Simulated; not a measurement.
What a change of settings does to a run on CsH

The cell was built from the zincblende type and relaxed in the same program; it needn't be a known or the stable phase. The listed cell was then made from it by scaling, straining or moving an atom.

First run: DFT, PBE, all-electron PAW with datasets made for the crystal, scalar-relativistic.

Command: `dft run input.yaml --threads 1 --pin off --max-ram 2048MiB --backend cpu --events-out ev --progress --plain --runs-dir out` The run took 10 s on 1 thread of Intel(R) Xeon(R) 6975P-C (Granite Rapids), on a shared host.

```yaml
crystal:
  lattice:
    - [0.0524967116, 3.5260291258, 3.5260291258]
    - [3.5260291258, 0.0524967116, 3.5260291258]
    - [3.5260291258, 3.5260291258, 0.0524967116]
  atoms:
    - { symbol: Cs, position: [0.0, 0.0, 0.0] }
    - { symbol: H, position: [0.25, 0.25, 0.25] }
kpoints:
  mp_grid: { grid: [11, 11, 11] }
scf:
  occupations: { method: fermi_dirac, width: 0.05 }
hamiltonian:
  xc: pbe
  pseudopotentials: { kind: all_electron, datasets: crystal }
output:
  forces: true
  stress: true
  eigenvalues: true
  efg: { contact_densities: true }
```

Result: converged; pressure 0.01 GPa; largest force 0.024 eV/Å; gap on the k mesh 2.89 eV (the mesh can miss the band edges); 8 SCF iterations.

No spin–orbit coupling, which matters for the heavy atoms here.

The input is then changed:

```diff
@@ -8,5 +8,5 @@
     - { symbol: H, position: [0.25, 0.25, 0.25] }
 kpoints:
-  mp_grid: { grid: [11, 11, 11] }
+  mp_grid: { grid: [6, 6, 6], shift: [0.5, 0.5, 0.5] }
 scf:
   occupations: { method: fermi_dirac, width: 0.05 }
```

Q: What does the second run give?

A: It converged; energy at zero smearing 0.0 meV/atom from the first run; pressure 0.01 GPa; largest force 0.024 eV/Å; gap on the k mesh 2.96 eV (the mesh can miss the band edges); 8 SCF iterations.
